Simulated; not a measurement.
**Structure optimisation: rhodium, diamond**

All numbers below come from DFT, PBE, plane waves (420 eV) with PAW, scalar-relativistic.

k-point mesh 10×10×10, Fermi-Dirac smearing 0.1 eV, no spin polarisation. Cell and atoms relax.

Starting structure:

```yaml
crystal:
  lattice:
    - [0.0, 2.647863974, 2.647863974]
    - [2.647863974, 0.0, 2.647863974]
    - [2.647863974, 2.647863974, 0.0]
  atoms:
    - { symbol: Rh, position: [0.125, 0.125, 0.125] }
    - { symbol: Rh, position: [0.875, 0.875, 0.875] }
hamiltonian:
  xc: pbe
  pseudopotentials:
    kind: paw
    paw:
      Rh: "pseudopotentials/Rh.paw"
basis:
  ecutwfc: 420
  fft_grid_basis: typed
kpoints:
  mp_grid: { grid: [10, 10, 10], shift: [0, 0, 0] }
magnetization:
  spin_polarized: false
scf:
  occupations: { method: fermi_dirac, width: 0.1 }
relax:
  max_steps: 60
  f_tol: 0.01
  cell: {}
```

Q: The pressure at the start is 21.3 GPa. By how much does the volume change?

A: From 18.56 to 20.99 Å³ per atom, 13.1 %. The final cell has a = 5.517 Å.

Q: How much energy does the relaxation gain?

A: 143.2 meV per atom.

The PBE relaxation behind this (2 atoms in its input) took 12 s (wall time) on one thread of Intel Xeon Platinum 8259CL (Skylake/Cascade Lake). The command was `dft run input.yaml --threads 1 --pin off --max-ram 3584MiB --backend cpu --events-out ev --progress --plain --runs-dir out`. The host was shared, so the time is rough. The program was a development build.
